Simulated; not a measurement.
All numbers below come from DFT PBE, scalar-relativistic, plane waves, PAW. Settings: cutoff 420 eV, Γ-centred meshes spaced at most about 0.3 Å⁻¹, and about 0.25 Å⁻¹ or finer for metals (2π included), Gaussian smearing. No spin polarisation.

All energies are static (0 K, no zero-point motion).

Question: Order these relaxed structures of Be2S3 by energy, lowest first, with the energy over the lowest of them.
A.

```cif
data_structure
_symmetry_space_group_name_H-M 'Imm2'
_symmetry_Int_Tables_number 44
_cell_length_a 3.4865
_cell_length_b 7.9206
_cell_length_c 5.6714
_cell_angle_alpha 90.000
_cell_angle_beta 90.000
_cell_angle_gamma 90.000
_cell_volume 156.62
loop_
_atom_site_label
_atom_site_type_symbol
_atom_site_symmetry_multiplicity
_atom_site_Wyckoff_symbol
_atom_site_fract_x
_atom_site_fract_y
_atom_site_fract_z
_atom_site_occupancy
Be1 Be 4 d 0.00000 0.32658 0.01693 1
S1 S 4 d 0.50000 0.35061 0.23248 1
S2 S 2 b 0.00000 0.50000 0.75119 1
```

B.

```cif
data_structure
_symmetry_space_group_name_H-M 'Cmc2_1'
_symmetry_Int_Tables_number 36
_cell_length_a 8.4004
_cell_length_b 6.7235
_cell_length_c 5.9333
_cell_angle_alpha 90.000
_cell_angle_beta 90.000
_cell_angle_gamma 90.000
_cell_volume 335.11
loop_
_atom_site_label
_atom_site_type_symbol
_atom_site_symmetry_multiplicity
_atom_site_Wyckoff_symbol
_atom_site_fract_x
_atom_site_fract_y
_atom_site_fract_z
_atom_site_occupancy
Be1 Be 4 a 0.50000 0.13889 0.76839 1
Be2 Be 4 a 0.50000 0.60652 0.74202 1
S1 S 4 a 0.50000 0.86746 0.92341 1
S2 S 8 b 0.86513 0.86940 0.92159 1
```

C.

```cif
data_structure
_symmetry_space_group_name_H-M 'C2/m'
_symmetry_Int_Tables_number 12
_cell_length_a 6.1272
_cell_length_b 3.4279
_cell_length_c 17.9367
_cell_angle_alpha 90.000
_cell_angle_beta 96.864
_cell_angle_gamma 90.000
_cell_volume 374.03
loop_
_atom_site_label
_atom_site_type_symbol
_atom_site_symmetry_multiplicity
_atom_site_Wyckoff_symbol
_atom_site_fract_x
_atom_site_fract_y
_atom_site_fract_z
_atom_site_occupancy
Be1 Be 4 i 0.67031 0.00000 0.15057 1
Be2 Be 4 i 0.18207 0.00000 0.54475 1
S1 S 4 i 0.85205 0.50000 0.17791 1
S2 S 4 i 0.13682 0.00000 0.42149 1
S3 S 4 i 0.79235 0.00000 0.03966 1
```

D.

```cif
data_structure
_symmetry_space_group_name_H-M 'Pmm2'
_symmetry_Int_Tables_number 25
_cell_length_a 3.3944
_cell_length_b 5.0221
_cell_length_c 6.1085
_cell_angle_alpha 90.000
_cell_angle_beta 90.000
_cell_angle_gamma 90.000
_cell_volume 104.13
loop_
_atom_site_label
_atom_site_type_symbol
_atom_site_symmetry_multiplicity
_atom_site_Wyckoff_symbol
_atom_site_fract_x
_atom_site_fract_y
_atom_site_fract_z
_atom_site_occupancy
Be1 Be 1 a 0.00000 0.00000 0.98925 1
Be2 Be 1 d 0.50000 0.50000 0.66871 1
S1 S 2 g 0.00000 0.24678 0.68654 1
S2 S 1 c 0.50000 0.00000 0.16051 1
```

Answer: C (0 meV/atom), B (69 meV/atom), A (133 meV/atom), D (348 meV/atom). Forms: C C2/m; B Cmc2_1; A Imm2; D Pmm2. Counting S atoms around Be (those within 1.25 times the shortest such distance or 1.15 times the sum of covalent radii, 1.27 where that leaves under three; a plus sign parts nearer from farther groups; a slash parts the counts of unlike sites): C has Be 4; B has Be 4/5; A has Be 4; D has Be 2+2/4. C holds S–S chains (shortest 2.25 Å); B holds S–S pairs (shortest 2.27 Å); A holds S–S pairs (shortest 2.37 Å) (bonds between like non-metal atoms; other contacts aren't counted). All come from invented guesses. The lowest form computed isn't among them: it has space group C2 (No. 5), 16.0 Å³/atom and lies 15 meV/atom below the best shown.

Weakly bound directions are ill-defined at this level, which has no dispersion term (C2/m, Cmc2_1, Pmm2), and this can change margins and order among such cells. Cells relaxed within their symmetry can be saddle points. Some types were kept out of the candidates beforehand, so the set may lack a known form.
